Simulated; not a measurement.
An input and the part of its output that reports the observables at the nuclei.

The cell is an entry of the Crystallography Open Database (COD), relaxed with PBE at fixed cell and then changed (z stretched by 1 %, ions relaxed).

```yaml
crystal:
  lattice:
    - [-1.9495, 1.9495, 10.302]
    - [1.9495, -1.9495, 10.302]
    - [1.9495, 1.9495, -10.302]
  atoms:
    - { symbol: Sr, position: [0.5, 0.5, 0.0] }
    - { symbol: Sr, position: [0.3152995656, 0.3152995656, 0.0] }
    - { symbol: Sr, position: [0.6847004344, 0.6847004344, 0.0] }
    - { symbol: Ti, position: [0.0978498676, 0.0978498676, 0.0] }
    - { symbol: Ti, position: [0.9021501324, 0.9021501324, 0.0] }
    - { symbol: O, position: [0.0, 0.0, 0.0] }
    - { symbol: O, position: [0.1941797894, 0.1941797894, 0.0] }
    - { symbol: O, position: [0.8058202106, 0.8058202106, 0.0] }
    - { symbol: O, position: [0.5963331386, 0.0963331386, 0.5] }
    - { symbol: O, position: [0.0963331386, 0.5963331386, 0.5] }
    - { symbol: O, position: [0.4036668614, 0.9036668614, 0.5] }
    - { symbol: O, position: [0.9036668614, 0.4036668614, 0.5] }
kpoints:
  mp_grid: { grid: [11, 11, 11] }
scf:
  occupations: { method: fermi_dirac, width: 0.02 }
hamiltonian:
  xc: pbe
  pseudopotentials: { kind: paw }
output:
  forces: true
  stress: true
  populations: true
  efg:
    quadrupole_moments_barn: { Sr: 0.305, Ti: 0.247, O: -0.02558 }
    contact_densities: true
  write_density: true
  write_potential: true
  elf: true
  volumetric_format: npy
relax:
  f_tol: 0.02
  max_steps: 60
```

```sh
dft run input.yaml --threads 4 --pin off --max-ram 8192MiB --backend cpu --events-out ev --progress --plain --runs-dir out
```

The run relaxes the ions first, and the block belongs to the relaxed positions.

Of the output, the block on the nuclei alone is shown; the set-up, the SCF iterations, energies, forces and stress are cut. One atom of each set with nearly equal values is shown.

```
--- PAW observables at the nuclei: V_zz in 10²¹ V/m², potentials from the cell's mean, atoms counted from 1 ---
  atom   1  Sr V_zz =    +1.434227   η = 0.0000   by run symmetry: allowed   C_q = +10.5772 MHz
            electrostatic potential = -5511.870651 V   contact ρ = 401061.984808 e/Å³
  atom   2  Sr V_zz =    -3.855524   η = 0.0000   by run symmetry: allowed   C_q = -28.4340 MHz
            electrostatic potential = -5511.966529 V   contact ρ = 401063.584691 e/Å³
  atom   4  Ti V_zz =    +0.768884   η = 0.0000   by run symmetry: allowed   C_q = +4.5921 MHz
            electrostatic potential = -2528.586384 V   contact ρ = 56792.304462 e/Å³
  atom   6  O  V_zz =    +1.797817   η = 0.0000   by run symmetry: allowed   C_q = -1.1120 MHz
            electrostatic potential = -626.325454 V   contact ρ = 2157.143299 e/Å³
  atom   7  O  V_zz =    -0.282538   η = 0.0000   by run symmetry: allowed   C_q = +0.1748 MHz
            electrostatic potential = -626.304364 V   contact ρ = 2157.424275 e/Å³
  atom   9  O  V_zz =    +1.166440   η = 0.2853   by run symmetry: allowed   C_q = -0.7215 MHz
            electrostatic potential = -626.012431 V   contact ρ = 2157.032447 e/Å³
```

The relaxation (4 steps) took 97 s of wall time (6.3 min of CPU time) and 1.3 GiB at its peak, on 4 threads of Arm Neoverse V1 (aarch64; 8 cores open to the job, memory cap 8.0 GiB, no GPU), a shared host with a load of 0.9 a core.

Without spin–orbit coupling (the program notes it for Sr) the gradients can shift by some per cent, and by up to a factor of two, as the program warns.
